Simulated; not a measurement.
# Au(110) / 3 layers Ag(110) / Au(110): resistance against film thickness

Wanted: interface resistance and thickness dependence for Au(110) / 3 layers Ag(110) / Au(110).

Program: an electronic-structure code. Level of theory: plane-wave DFT, LDA, PAW files; ballistic transport by layer matching (Landauer), zero bias; PAW set soft_1. Results are calculated unless marked as measured.

Most raw output is cut from this account.

### Step 1. The starting structure

The cell holds 16 atoms: 13 Au and 3 Ag. Cell: a = 2.884 Å, b = 4.078 Å, c = 23.095 Å, α = 90.0°, β = 90.0°, γ = 90.0°. It derives from Au and Ag. Regions: lead, 13 atoms (13 Au); films, 3 atoms (3 Ag). The structure is stacked along c, and the current runs across the ab planes.

Coordinates:

```cif
data_structure
_symmetry_space_group_name_H-M 'P 1'
_symmetry_Int_Tables_number 1
_cell_length_a 2.8838
_cell_length_b 4.0782
_cell_length_c 23.0954
_cell_angle_alpha 90.000
_cell_angle_beta 90.000
_cell_angle_gamma 90.000
_cell_volume 271.62
loop_
_atom_site_label
_atom_site_type_symbol
_atom_site_fract_x
_atom_site_fract_y
_atom_site_fract_z
_atom_site_occupancy
Au1 Au 0.00000 0.00000 0.03122 1
Au2 Au 0.50000 0.50000 0.09365 1
Au3 Au 0.00000 0.00000 0.15608 1
Au4 Au 0.50000 0.50000 0.21851 1
Au5 Au 0.00000 0.00000 0.28094 1
Au6 Au 0.50000 0.50000 0.34337 1
Ag7 Ag 0.00000 0.00000 0.40599 1
Ag8 Ag 0.50000 0.50000 0.46878 1
Ag9 Ag 0.00000 0.00000 0.53158 1
Au10 Au 0.50000 0.50000 0.59420 1
Au11 Au 0.00000 0.00000 0.65663 1
Au12 Au 0.50000 0.50000 0.71906 1
Au13 Au 0.00000 0.00000 0.78149 1
Au14 Au 0.50000 0.50000 0.84392 1
Au15 Au 0.00000 0.00000 0.90635 1
Au16 Au 0.50000 0.50000 0.96878 1
```

### Step 2. With 3 layers

The film is laid into the lead at the lead's in-plane lattice, and the cell closes on the lead's own image. The mesh across the current, 26×18, is finer than the density's, because channels open and close sharply across the zone. Energies from -1 to 1 eV in steps of 0.036 eV cover the slope of the Fermi function at 300 K, so the program can form a conductance.

Input file input.yaml:

```yaml
crystal:
  lattice:
    - [2.8837582304, 0.0, 0.0]
    - [0.0, 4.07825, 0.0]
    - [0.0, 0.0, 23.0954119327]
  atoms:
    - { symbol: Au, position: [0.0, 0.0, 0.0312157046] }
    - { symbol: Au, position: [0.5, 0.5, 0.0936471139] }
    - { symbol: Au, position: [0.0, 0.0, 0.1560785232] }
    - { symbol: Au, position: [0.5, 0.5, 0.2185099325] }
    - { symbol: Au, position: [0.0, 0.0, 0.2809413418] }
    - { symbol: Au, position: [0.5, 0.5, 0.3433727511] }
    - { symbol: Ag, position: [0.0, 0.0, 0.405987069] }
    - { symbol: Ag, position: [0.5, 0.5, 0.4687842954] }
    - { symbol: Ag, position: [0.0, 0.0, 0.5315815217] }
    - { symbol: Au, position: [0.5, 0.5, 0.5941958396] }
    - { symbol: Au, position: [0.0, 0.0, 0.6566272489] }
    - { symbol: Au, position: [0.5, 0.5, 0.7190586582] }
    - { symbol: Au, position: [0.0, 0.0, 0.7814900675] }
    - { symbol: Au, position: [0.5, 0.5, 0.8439214768] }
    - { symbol: Au, position: [0.0, 0.0, 0.9063528861] }
    - { symbol: Au, position: [0.5, 0.5, 0.9687842954] }
kpoints:
  mp_grid: { grid: [13, 9, 2] }
hamiltonian:
  xc: lda
  pseudopotentials: { kind: paw, paw: { folder: soft_1 }, xc_functional: pbe }
scf:
  occupations: { method: fermi_dirac, width: 0.1 }
output:
  transmission: { leads: [[0, 1]], kmesh: [26, 18], e_range: [-1.0, 1.0], de: 0.036 }
  write_potential: true
  write_density: true
  volumetric_format: npy
  elf: true
```

Run with:

```sh
$ dft run input.yaml --threads 4 --pin off --max-ram 8192MiB --backend cpu --events-out ev --progress --plain --runs-dir out
```

The job ended after 6.2 min (4 threads of Intel Xeon Platinum 8375C at 2.90GHz (Ice Lake), shared host; peak memory 2.7 GiB).

This step gave:

```
free energy                                                                : -189637.7696 eV
energy at zero smearing                                                    : -189637.6982 eV
Fermi energy                                                               : 19.66 eV
cell area                                                                  : 11.76 Å²
step of the lead's potential                                               : 1.3 meV
ballistic conductance of the lead                                          : 9.18e14 S/m²
estimated errors of the lead's conductance                                 : 0, 4.9, 0 % (band edges, k-mesh, distance from neutral)
lead conductance per cell                                                  : 1.393 G₀
conductance of the junction                                                : 8.27e14 S/m²
junction conductance per cell                                              : 1.255 G₀
estimated errors of the junction's conductance                             : 0, 0, 5, 0.1, 0 % (energy step, band edges, k-mesh, leads' steps, distance from neutral)
area resistance that the stack adds (contact term taken off, spin by spin) : 0.1199 fΩ m²
```

Per spin. Transmission, zone mean against energy, zero at the Fermi level:

```
energy (eV)  transmission, zone mean
     -1.000                     1.07
     -0.892                     1.09
     -0.820                     1.11
     -0.712                     1.15
     -0.640                     1.16
     -0.532                     1.18
     -0.424                     1.19
     -0.352                     1.20
     -0.244                     1.23
     -0.136                     1.24
     -0.064                     1.26
      0.008                     1.25
      0.044                     1.25
      0.116                     1.26
      0.224                     1.28
      0.332                     1.30
      0.404                     1.32
      0.476                     1.32
      0.512                     1.31
      0.620                     1.29
      0.692                     1.30
      0.800                     1.32
      0.872                     1.33
      0.908                     1.33
      0.980                     1.32
```

Per spin. Table of open channels, zone mean, lead by energy, zero at the Fermi level:

```
energy (eV)  open channels, zone mean, lead
     -1.000                            1.19
     -0.892                            1.21
     -0.820                            1.25
     -0.712                            1.27
     -0.640                            1.28
     -0.532                            1.32
     -0.424                            1.32
     -0.352                            1.34
     -0.244                            1.36
     -0.136                            1.38
     -0.064                            1.40
      0.008                            1.39
      0.044                            1.39
      0.116                            1.39
      0.224                            1.43
      0.332                            1.45
      0.404                            1.47
      0.512                            1.46
      0.620                            1.45
      0.692                            1.46
      0.800                            1.48
      0.872                            1.50
      0.980                            1.50
```

Transmission over k1 and k2. At 0.0080 eV from the Fermi level.

Ten even steps from '0' (0.00) to '9' (1.98):
```
77778888889000009888888777
88449888889999999888889448
84445588888899988888855444
84455555888888888885555544
94555555558888888555555554
94555555555777775555555554
95555555555555555555555555
95555555555555555555555555
95555555555555555555555555
95555555555555555555555555
95555555555555555555555555
94555555555777775555555554
94555555558888888555555554
84455555888888888885555544
84445588888899988888855444
88449888889999999888889448
77778888889000009888888777
77777888889000009888887777
```
Columns: k1 (b1) from -0.5 to 0.462; rows upwards: k2 (b2) from -0.5 to 0.444.

Open channels over k1 and k2. At 0.0080 eV from the Fermi level.

Ten even steps from '_' (0.00) to '@' (2.00):
```
@@@@@@@@@@@@@@@@@@@@@@__________@@@@@@@@@@@@@@@@@@@@
@@@@++++@@@@@@@@@@@@@@@@@@@@@@@@@@@@@@@@@@@@@@++++@@
@@++++++++++@@@@@@@@@@@@@@@@@@@@@@@@@@@@@@++++++++++
@@++++++++++++++@@@@@@@@@@@@@@@@@@@@@@++++++++++++++
@@++++++++++++++++++@@@@@@@@@@@@@@++++++++++++++++++
@@++++++++++++++++++++@@@@@@@@@@++++++++++++++++++++
@@++++++++++++++++++++++++@@++++++++++++++++++++++++
@@++++++++++++++++++++++++++++++++++++++++++++++++++
@@++++++++++++++++++++++++++++++++++++++++++++++++++
@@++++++++++++++++++++++++++++++++++++++++++++++++++
@@++++++++++++++++++++++++@@++++++++++++++++++++++++
@@++++++++++++++++++++@@@@@@@@@@++++++++++++++++++++
@@++++++++++++++++++@@@@@@@@@@@@@@++++++++++++++++++
@@++++++++++++++@@@@@@@@@@@@@@@@@@@@@@++++++++++++++
@@++++++++++@@@@@@@@@@@@@@@@@@@@@@@@@@@@@@++++++++++
@@@@++++@@@@@@@@@@@@@@@@@@@@@@@@@@@@@@@@@@@@@@++++@@
@@@@@@@@@@@@@@@@@@@@@@__________@@@@@@@@@@@@@@@@@@@@
@@@@@@@@@@@@@@@@@@@@@@__________@@@@@@@@@@@@@@@@@@@@
```
Columns: k1 (b1) from -0.5 to 0.462; rows upwards: k2 (b2) from -0.5 to 0.444.

Valence density in the ca plane at fractional y = 0.000, with atoms of Au and Ag within 0.2 Å of it. It is the smooth field of the valence electrons, not physical close to the nuclei.

Values in e/Å³, 5 rows by 16 columns, each cell a mean:
```
 7  0  4  6  0  5  5  0  7  5  0  8  4  0  7  3
 1  0  1  1  0  1  1  0  1  1  0  1  0  0  1  0
 0  0  0  0  0  0  0  0  0  0  0  0  0  0  0  0
 2  0  1  2  0  2  2  0  2  1  0  2  1  0  2  1
 9  1  5  8  0  6  7  0 10  7  0 11  5  1 10  4
```
Columns run along c (16.0 Å, from fractional 0.03 to 0.72 of the cell), rows up along a (2.9 Å). Atoms in or near the plane, at fractional coordinates: Au at (0.03, 0.00), Au at (0.16, 0.00), Au at (0.28, 0.00), Ag at (0.41, 0.00), Ag at (0.53, 0.00), Au at (0.66, 0.00).

ELF in the ca plane at fractional y = 0.000, with atoms of Au and Ag within 0.2 Å of it. It is the smooth field of the valence electrons, not physical close to the nuclei.

Ten even steps from '0' (0.11) to '9' (0.82), each cell a mean:
```
86521246865212468652114686410136864112468642
55311135553111355531002444210124442001355531
32210012322000123211000121100011210001123210
11100001111000011110000000000000000000111100
22100011221000112110000111000001110000112110
44210124442101244421001333100013331001244421
66421245664212456642103565310135653102456542
97531247975212579753114797410147974112579752
```
Columns run along c (16.0 Å, from fractional 0.03 to 0.72 of the cell), rows up along a (2.9 Å). Atoms in or near the plane, at fractional coordinates: Au at (0.03, 0.00), Au at (0.16, 0.00), Au at (0.28, 0.00), Ag at (0.41, 0.00), Ag at (0.53, 0.00), Au at (0.66, 0.00).

Electrostatic potential energy in the ca plane at fractional y = 0.000, with atoms of Au and Ag within 0.2 Å of it. With pseudopotentials it is smooth inside the atoms' cores, unlike the true potential.

Values in eV, 5 rows by 16 columns, each cell a mean:
```
-24  16 -11 -21  17 -15 -17  18  -3  -1  18  -4   1  15 -25  -4
  7  22  13   9  22  11  11  22  11  14  22  10  15  22   7  16
 19  23  21  20  23  20  20  23  20  21  23  20  21  23  19  21
 -5  20   5  -2  21   2   1  21   4   7  21   2   9  20  -6  10
-27  14 -15 -24  16 -19 -21  17  -1  -1  17   0   0  13 -28  -8
```
Columns run along c (16.0 Å, from fractional 0.03 to 0.72 of the cell; values clipped at the 3rd and 97th percentile), rows up along a (2.9 Å). Atoms in or near the plane, at fractional coordinates: Au at (0.03, 0.00), Au at (0.16, 0.00), Au at (0.28, 0.00), Ag at (0.41, 0.00), Ag at (0.53, 0.00), Au at (0.66, 0.00).

The lead's potential steps by 1.3 meV from period to period, small in itself. The program estimates the junction's conductance to 5 % from the k-mesh, 0 % from the leads' distance from neutral and 0.1 % from their steps.

By hand: 1/G − 1/G_lead = 1/0.8269 − 1/0.9180 = 0.120 fΩ m² with G in 10¹⁵ S/m².

### Step 3. With 5 layers, k-mesh 13×9×1, film layers 5

The stack now holds 5 film layers; the k-mesh follows the cell, and the energies span -0.27 to 0.27 eV.

System of this step: Au(110) / 5 layers Ag(110) / Au(110). The cell holds 18 atoms: 13 Au and 5 Ag. Its edges and angles: a = 2.884 Å, b = 4.078 Å, c = 25.996 Å, α = 90.0°, β = 90.0°, γ = 90.0°. It derives from Au and Ag. Regions: lead, 13 atoms (13 Au); films, 5 atoms (5 Ag). The structure is stacked along c, and the current runs across the ab planes.

Input file input.yaml:

```yaml
crystal:
  lattice:
    - [2.8837582304, 0.0, 0.0]
    - [0.0, 4.07825, 0.0]
    - [0.0, 0.0, 25.9960675563]
  atoms:
    - { symbol: Au, position: [0.0, 0.0, 0.027732639] }
    - { symbol: Au, position: [0.5, 0.5, 0.0831979171] }
    - { symbol: Au, position: [0.0, 0.0, 0.1386631951] }
    - { symbol: Au, position: [0.5, 0.5, 0.1941284732] }
    - { symbol: Au, position: [0.0, 0.0, 0.2495937512] }
    - { symbol: Au, position: [0.5, 0.5, 0.3050590293] }
    - { symbol: Ag, position: [0.0, 0.0, 0.3606868068] }
    - { symbol: Ag, position: [0.5, 0.5, 0.4164770839] }
    - { symbol: Ag, position: [0.0, 0.0, 0.472267361] }
    - { symbol: Ag, position: [0.5, 0.5, 0.528057638] }
    - { symbol: Ag, position: [0.0, 0.0, 0.5838479151] }
    - { symbol: Au, position: [0.5, 0.5, 0.6394756927] }
    - { symbol: Au, position: [0.0, 0.0, 0.6949409707] }
    - { symbol: Au, position: [0.5, 0.5, 0.7504062488] }
    - { symbol: Au, position: [0.0, 0.0, 0.8058715268] }
    - { symbol: Au, position: [0.5, 0.5, 0.8613368049] }
    - { symbol: Au, position: [0.0, 0.0, 0.9168020829] }
    - { symbol: Au, position: [0.5, 0.5, 0.972267361] }
kpoints:
  mp_grid: { grid: [13, 9, 1] }
hamiltonian:
  xc: lda
  pseudopotentials: { kind: paw, paw: { folder: soft_1 }, xc_functional: pbe }
scf:
  occupations: { method: fermi_dirac, width: 0.1 }
output:
  transmission:
    leads: [[0, 1]]
    kmesh: [26, 18]
    e_range: [-0.27, 0.27]
    de: 0.036
  write_potential: true
  write_density: true
  volumetric_format: npy
```

Run time: 2.7 min. Hardware: 4 threads; peak memory 2.3 GiB.

Numbers from this step:

```
free energy                                                                : -204554.1850 eV
energy at zero smearing                                                    : -204554.1144 eV
Fermi energy                                                               : 19.37 eV
step of the lead's potential                                               : 1.1 meV
ballistic conductance of the lead                                          : 9.17e14 S/m²
estimated errors of the lead's conductance                                 : 0, 5.1, 0 % (band edges, k-mesh, distance from neutral)
conductance of the junction                                                : 8.26e14 S/m²
junction conductance per cell                                              : 1.253 G₀
estimated errors of the junction's conductance                             : 0, 0, 4.7, 0.1, 0 % (energy step, band edges, k-mesh, leads' steps, distance from neutral)
area resistance that the stack adds (contact term taken off, spin by spin) : 0.1212 fΩ m²
```

Per spin. Transmission, zone mean against energy, zero at the Fermi level:

```csv
energy (eV),"transmission, zone mean"
-0.270,1.22
-0.234,1.23
-0.198,1.23
-0.162,1.24
-0.126,1.24
-0.090,1.26
-0.054,1.26
-0.018,1.24
0.018,1.25
0.054,1.26
0.090,1.26
0.126,1.28
0.162,1.28
0.198,1.28
0.234,1.29
0.270,1.30
```

The conductance of the junction is 8.3e14 S/m², 0.16 % under the 8.3e14 S/m² of the last finished run, within the error estimates, leads' steps apart, of 5 and 4.7 %.

### Step 4. With 6 layers, k-mesh 13×9×1, film layers 6

The stack now holds 6 film layers; the k-mesh follows the cell, and the energies span -0.27 to 0.27 eV.

System of this step: Au(110) / 6 layers Ag(110) / Au(110). The cell holds 18 atoms: 12 Au and 6 Ag. Cell: a = 2.884 Å, b = 4.078 Å, c = 26.005 Å, α = 90.0°, β = 90.0°, γ = 90.0°. It derives from Au and Ag. Regions: lead, 12 atoms (12 Au); films, 6 atoms (6 Ag). The structure is stacked along c, and the current runs across the ab planes.

input.yaml, the sections that differ from step 3:

```yaml
crystal:
  lattice:
    - [2.8837582304, 0.0, 0.0]
    - [0.0, 4.07825, 0.0]
    - [0.0, 0.0, 26.0045162529]
  atoms:
    - { symbol: Au, position: [0.0, 0.0, 0.0277236289] }
    - { symbol: Au, position: [0.5, 0.5, 0.0831708866] }
    - { symbol: Au, position: [0.0, 0.0, 0.1386181444] }
    - { symbol: Au, position: [0.5, 0.5, 0.1940654021] }
    - { symbol: Au, position: [0.0, 0.0, 0.2495126598] }
    - { symbol: Au, position: [0.5, 0.5, 0.3049599176] }
    - { symbol: Ag, position: [0.0, 0.0, 0.3605696221] }
    - { symbol: Ag, position: [0.5, 0.5, 0.4163417732] }
    - { symbol: Ag, position: [0.0, 0.0, 0.4721139244] }
    - { symbol: Ag, position: [0.5, 0.5, 0.5278860756] }
    - { symbol: Ag, position: [0.0, 0.0, 0.5836582268] }
    - { symbol: Ag, position: [0.5, 0.5, 0.6394303779] }
    - { symbol: Au, position: [0.0, 0.0, 0.6950400824] }
    - { symbol: Au, position: [0.5, 0.5, 0.7504873402] }
    - { symbol: Au, position: [0.0, 0.0, 0.8059345979] }
    - { symbol: Au, position: [0.5, 0.5, 0.8613818556] }
    - { symbol: Au, position: [0.0, 0.0, 0.9168291134] }
    - { symbol: Au, position: [0.5, 0.5, 0.9722763711] }
# kpoints, hamiltonian, scf, output: as in step 3
```

Wall time 2.6 min (4 threads); peak memory 2.3 GiB; 10 min of CPU time.

This step gave:

* free energy: -199145.9738 eV
* energy at zero smearing: -199145.9022 eV
* Fermi energy: 19.17 eV
* step of the lead's potential: 0.6 meV
* estimated errors of the lead's conductance: 0, 5.1, 0.1 % (band edges, k-mesh, distance from neutral)
* junction conductance per cell: 1.254 G₀
* estimated errors of the junction's conductance: 0, 0, 5, 0, 0 % (energy step, band edges, k-mesh, leads' steps, distance from neutral)
* area resistance that the stack adds (contact term taken off, spin by spin): 0.1204 fΩ m²

Per spin. Transmission, zone mean against energy, zero at the Fermi level:

```
energy (eV)  transmission, zone mean
     -0.270                     1.22
     -0.234                     1.22
     -0.198                     1.23
     -0.162                     1.24
     -0.126                     1.25
     -0.090                     1.26
     -0.054                     1.26
     -0.018                     1.25
      0.018                     1.25
      0.054                     1.26
      0.090                     1.26
      0.126                     1.27
      0.162                     1.28
      0.198                     1.28
      0.234                     1.29
      0.270                     1.30
```

The conductance of the junction is 8.3e14 S/m², 0.065 % over the 8.3e14 S/m² of the last finished run, within the error estimates, leads' steps apart, of 4.7 and 5 %.

[end of part 1 of 2]

[Logs are printed without paths, hosts, clocks, repeated set-up lines and the standing remarks that a program may print on its own settings, such as how far it seeks lower states.]

[Hosts, paths, dates, database ids (printed as entryN), source tags and the programs' standing remarks are cut or masked in the printed files.]
